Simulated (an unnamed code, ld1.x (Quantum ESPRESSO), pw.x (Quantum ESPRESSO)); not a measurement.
From atom to crystal: PAW potential for Th (Z = 90)

- Element: Th (Z = 90)
- Generator: ld1.x (Quantum ESPRESSO) 7.5
- Type: PAW
- Functional: PBE
- Relativity: scalar-relativistic
- Frozen core: [Xe] 4f14 5d10
- Valence charge: 12
- Reference configuration: 5f0 6s2 6p6 6d2 7s1 7p0 (charge +1)
- Partial waves: 6s (bound): rcut 2.00, rcutus 2.25 bohr; 7s (bound): rcut 2.00, rcutus 2.25 bohr; 6p (bound): rcut 3.05, rcutus 3.45 bohr; 7p (bound, empty): rcut 3.05, rcutus 3.45 bohr; 6d (bound): rcut 3.35, rcutus 4.05 bohr; 6d channel at 2.95 Ry: rcut 3.35, rcutus 4.05 bohr; 5f (bound, empty): rcut 1.55, rcutus 1.85 bohr; 5f channel at 3.8 Ry: rcut 1.55, rcutus 1.85 bohr
- Local potential: all-electron potential smoothed inside 1.75 bohr (lloc = -1)
- Core correction: a·sin(br)/r model core inside 1.20 bohr
- Augmentation charge: PSQ, inside the norm-conserving radii

Crystal test: bcc Th in pw.x 7.5, no spin, 12³ k-points, Fermi–Dirac smearing 0.01 Ry, cutoffs 40/400 Ry. The lattice is a test structure that the element need not adopt, and mesh and smearing are coarse.

pw.x input:

```
&control
  calculation='scf', prefix='x', pseudo_dir='./', outdir='./tmp', tstress=.true., disk_io='low'
/
&system
  ibrav=0, nat=1, ntyp=1, ecutwfc=40, ecutrho=400, nbnd=14,
  occupations='smearing', smearing='fd', degauss=0.01
/
&electrons
  conv_thr=1e-09, mixing_beta=0.4, electron_maxstep=70
/
ATOMIC_SPECIES
Th 1.0 Th.UPF
CELL_PARAMETERS angstrom
  -2.01814734 2.01814734 2.01814734
  2.01814734 -2.01814734 2.01814734
  2.01814734 2.01814734 -2.01814734
ATOMIC_POSITIONS crystal
Th 0.0000 0.0000 0.0000
K_POINTS automatic
12 12 12 0 0 0
```

```bash
pw.x < Th.scf.in > Th.scf.out
```

Question: How does the run end?

Answer: Failed (cdiaghg: S matrix not positive definite). The atomic test gives a lowest overlap eigenvalue of -0.40 in the p channel. The largest radius (4.05 bohr) exceeds half the bond length (3.30 bohr), so the spheres overlap, which is one possible source of error among others. Note: ghost state, extra bound levels that the all-electron valence spectrum of the same l lacks: s at -24.6 eV (p not tested). A true bound ghost makes a file unfit for plane-wave use. Its overlap operator is not positive definite. Atomic configuration tests: test run stopped at test 4 of 7 (negative rho), 1 before it not solved. The log shows:

```
Message from routine setup:
     using ibrav=0 with symmetry is DISCOURAGED, use correct ibrav instead
     lattice parameter (alat)  =       6.6056  a.u.
     unit-cell volume          =     221.8785 (a.u.)^3
     number of electrons       =        12.00
     number of Kohn-Sham states=           14
     kinetic-energy cutoff     =      40.0000  Ry
     charge density cutoff     =     400.0000  Ry
     scf convergence threshold =      1.0E-09
     Exchange-correlation= SLA  PW   PBX  PBC
     number of k points=    72  Fermi-Dirac smearing, width (Ry)=  0.0100
     iteration #  1     ecut=    40.00 Ry     beta= 0.40
     Error in routine cdiaghg (46):
     S matrix not positive definite
```
